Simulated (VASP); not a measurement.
YCu:

```
Y Cu
1.0
     0.00000    2.87800    2.87800
     2.87800    0.00000    2.87800
     2.87800    2.87800    0.00000
Y Cu
1 1
Direct
  0.50000 0.50000 0.50000
  0.00000 0.00000 0.00000
```

The cell was built by a generator and needn't be a form met in nature.

```yaml
Program: VASP 6.6.1
Task: relaxation of cell and atoms
Functional: PBEsol
Potentials_or_basis: VASP PAW PBE potentials, release 64 (Y_sv, Cu)
Cutoff: 600 eV
k_mesh: 8 × 8 × 8
Occupations: fermi-dirac, width 0.05 eV
Spin: no spin polarisation
```

At the start: pressure -2.8 GPa; volume 23.84 Å³/atom.

Task: How do energy, volume and symmetry change on relaxing?

Result: Over 3 steps the energy falls by 9.8 meV/atom and the volume is 22.76 Å³/atom (-4.5 %); space group Fm-3m (No. 225, to 0.05 Å).

The path:
```csv
step,energy change (eV),largest force (eV/Å),pressure (GPa),volume (Å³)
1,0.0000,0.0000,-2.79,47.68
2,-0.0176,0.0000,0.99,44.86
3,-0.0196,0.0000,0.00,45.51
```

Final structure:
```
CELL_PARAMETERS angstrom
0.00000 2.83380 2.83380
2.83380 0.00000 2.83380
2.83380 2.83380 0.00000
ATOMIC_POSITIONS crystal
Y 0.50000 0.50000 0.50000
Cu 0.00000 0.00000 0.00000
```

Caveat: the PAW data sets were made with another functional, which shifts forces and pressure a little.

Run time: the PBEsol cell relaxation behind this (2 atoms in its input) needed 98 s (wall time) on one MPI rank of AMD EPYC 9R14 (Zen 4). The command was `mpirun -np 1 vasp_std > vasp.out`. The host was shared, so the time is rough.
